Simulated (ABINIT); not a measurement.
Here is an ABINIT 10.8.3 (patched build) calculation.

run.abi

```
pp_dirpath "./"
pseudos "Al.upf, Cl.upf"

acell 3*1.0 Angstrom
rprim
     3.9798849900     0.0000000000     0.0000000000
    -1.9899424900     3.4466815000     0.0000000000
     0.0000000000     0.0000000000     6.5285796600
ntypat 2
znucl 13 17
natom 4
typat 1 1 2 2
xred
     0.3333333300     0.6666666700     0.0000000000
     0.6666666700     0.3333333300     0.5000000000
     0.3333333300     0.6666666700     0.3849999900
     0.6666666700     0.3333333300     0.8849999900

ecut 598.650497 eV

kptopt 1
ngkpt 6 6 3
nshiftk 1
shiftk 0.0 0.0 0.0

ixc 11

nband 14
occopt 3
tsmear 0.05 eV

nstep 100
tolvrs 1.0e-10

iomode 3
prtwf 0
prtden 0
prteig 0
prtebands 0
enunit 2
```

Potentials or basis: PseudoDojo NC SR PBE v0.4.1 standard.

Launch:

```bash
$ abinit run.abi > log 2>&1
```

(1) Predict the pressure.

(2) What does it give for the band gap on the k mesh?

(3) Predict the largest force.

## Answers

(1) 18.3 GPa.

(2) 0.15 eV, direct.

(3) 0.230 eV/Å.

Caveat: so large a pressure means that the cell lies far from this level's equilibrium, or that cutoff or potentials fall short; an odd mesh through Γ misses points on the zone boundary, where band edges often lie.

Timing: the PBE single point behind this (4 atoms in its input) took 18 s on one thread of Arm Neoverse V1. The host was shared with other jobs, which can slow a run.
